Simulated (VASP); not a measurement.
Wanted: the native input for a VASP 6.6.1 run.

```yaml
Task: single point
Functional: PBE
Potentials_or_basis: VASP PAW PBE potentials, release 64 (Cu)
Cutoff: 520 eV
k_mesh: 6 × 6 × 6
Occupations: gaussian, width 0.1 eV
Spin: no spin polarisation
Dipole_correction: no
Further_INCAR_settings: ALGO = Fast; EDIFF = 1e-06; NBANDS = 24
```

The structure of Cu lies in POSCAR:

```
Cu
1.0
    3.5469184608      0.0000000000      0.0000000000
   -1.7734592304      3.0717214922      0.0000000000
    0.0000000000      0.0000000000      3.0234732012
Cu
3
Direct
    0.3333333333      0.6666666667      0.5000000000
    0.0000000000      0.0000000000      0.0000000000
    0.6666666667      0.3333333333      0.5000000000
```

The cell was built by a generator and needn't be a form met in nature.

One way to write it, as run:

INCAR

```
ALGO = Fast ; EDIFF = 1E-6
ENCUT = 520 ; GGA = PE
ISIF = 2 ; ISMEAR = 0
LASPH = True ; LCHARG = False
LREAL = False ; LWAVE = False
NBANDS = 24 ; NELM = 100
PREC = Accurate ; SIGMA = 0.1
```

KPOINTS

```
k-points
0
Gamma
  6 6 6
```

Potentials or basis: VASP PAW PBE potentials, release 64 (Cu).

Run with:

```console
$ cat potpaw_PBE.64/Cu/POTCAR > POTCAR
$ mpirun -np 1 vasp_std > vasp.out
```

Results of the run:

The pressure is 42.1 GPa and the band gap on the k mesh is none (metal or under the smearing width).

Caveat: the pressure on the cell as given is tens of GPa.

Run time: 21 s on 1 thread of Intel(R) Xeon(R) Platinum 8488C (Sapphire Rapids), on a shared host, peak memory 0.15 GiB.
